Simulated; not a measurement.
# Bands of RbH

```yaml
crystal:
  lattice:
    - [3.62192, 0.00000, 0.00000]
    - [0.00000, 3.62192, 0.00000]
    - [0.00000, 0.00000, 3.62192]
  atoms:
    - { symbol: Rb, position: [0.00000, 0.00000, 0.00000] }
    - { symbol: H, position: [0.50000, 0.50000, 0.50000] }
```

Atom numbers follow the list: Rb1, H2.

The structure comes from a relaxation in the same program, started in the CsCl type, and has space group Pm-3m. Whether it is a known phase or the ground state wasn't checked.

Level of theory: DFT, PBE, all-electron LAPW, scalar-relativistic.

Settings: a Γ-centred 11×11×11 k mesh, Fermi–Dirac smearing of 0.08 eV, basis error target 0.5 meV/atom, no spin polarisation.

Points in fractions of the reciprocal vectors of this cell: Γ (0, 0, 0), X (0, 0.5, 0), M (0.5, 0.5, 0), R (0.5, 0.5, 0.5). The path joins them by straight lines in the order Γ–X–M–Γ–R–X–R–M; legs that retrace an earlier one aren't tabulated. Energies are in eV from the top of the valence band.

Task: List the levels at M between -20 and 3 eV.

Result: -11.54 (×2), -10.61, -1.29.

Task: List the levels at Γ between -20 and 3 eV.

Result: -10.79 (×3), -2.73.

Task: List the levels at X between -20 and 3 eV.

Result: -11.73, -10.70 (×2), -0.88, 2.30.

Task: What is the band gap?

Result: 2.30 eV, indirect from R (0.5, 0.5, 0.5) to X (0, 0.5, 0).

Run time: the run behind this (2 atoms in its input) took 7.4 s on one thread of Intel Xeon Platinum 8259CL (Skylake/Cascade Lake), with a peak memory of 0.31 GiB. Command: `dft run input.yaml --threads 1 --pin off --max-ram 2048MiB --backend cpu --events-out ev --progress --plain --runs-dir out`. The host was shared, so the time is rough. The program was a development build.
